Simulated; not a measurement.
# Stability test of a SrW₂ cell

Computed with an electronic-structure code, DFT PBE, scalar-relativistic, plane waves, PAW. Plane waves to 420 eV, a k mesh through Γ of 8×8×8 on the computed 6-atom cell and Gaussian smearing (0.10 eV); no spin polarisation.

The cell below (6 atoms, Fd-3m (No. 227)) is relaxed within its symmetry. It is a trial structure, and others of SrW₂ can lie lower.

```xyz
6
Lattice="0.0000 4.0147 4.0147 4.0147 0.0000 4.0147 4.0147 4.0147 0.0000" Properties=species:S:1:pos:R:3 pbc="T T T"
Sr    0.0000    0.0000    0.0000
Sr    2.0074    2.0074    2.0074
W     5.0184    5.0184    5.0184
W     5.0184    3.0111    3.0111
W     3.0111    3.0111    5.0184
W     3.0111    5.0184    3.0111
```

For the test it was strained at random by about 1.5 %, the atoms were moved at random (σ = 0.05 Å), and all was relaxed without symmetry on a coarse k mesh with 0.1 eV smearing.

For metals, differences of a few meV/atom aren't resolved. Spin–orbit coupling is left out.

Q: Is the structure stable against such a distortion?

A: It returns to Fd-3m (No. 227), within 1 meV/atom of the start's energy. So it is a local minimum, stable against the distortions that fit this cell and this draw; softer or longer ones aren't excluded.

Cost: 3 runs of about 7 core-minutes in all, on Arm Neoverse V2 (shared hosts).